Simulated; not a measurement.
# One structure, 3 elements: ClF3, BrF3, IF3

Plane-wave DFT with scalar-relativistic PAW potentials, cutoff 420 eV, Γ-centred meshes chosen by cell and gap, Gaussian smearing with energies taken to zero width. Every cell was relaxed (cell and atoms) in a run of its own, within the symmetry of its start. Functional: PBE.

All members share space group Pm-3m and the same sites; only the element on one set of sites changes (Cl, Br, I). Members needn't be the stable form of their composition. Energies over the elements, where given, are against the elements' standard states in the same functional (H₂, N₂, O₂ and halogens uncorrected, Hg as a solid). The first member:

Space group Pm-3m (No. 221). a = 4.073 Å, b = 4.073 Å, c = 4.073 Å, α = 90.00°, β = 90.00°, γ = 90.00°
| atom | site | symmetry | x | y | z |
| --- | --- | --- | --- | --- | --- |
| Cl | 1a | m-3m | 0.0000 | 0.0000 | 0.0000 |
| F | 3d | 4/mm.m | 0.0000 | 0.5000 | 0.0000 |

Task: How do size, gap and binding change down the group?

Result:
```csv
compound,V (Å³/atom),a (Å),energy over elements (eV/atom)
ClF3,16.90,4.073,-0.225
BrF3,19.46,4.270,-0.562
IF3,23.54,4.550,-1.018
```

Over the series the volume grows at each step down the group; all are metallic on the mesh; binding against the elements strengthens.

Spin-orbit coupling is left out, which matters for the bands of heavy elements. Spin polarisation was left out, and a magnetic state may lie lower.

Timing: 7 timed runs behind this (inputs of 2 to 8 atoms) needed 3.8 to 92 s of wall time each (median 13 s), on one thread of various Arm Neoverse and Intel Xeon processors (where recorded). Launch command of the longest: `dft run input.yaml --threads 1 --pin off --max-ram 2560MiB --backend cpu --events-out ev --progress --plain --runs-dir out`. Some hosts were shared, so the times are rough. The program was a development build.
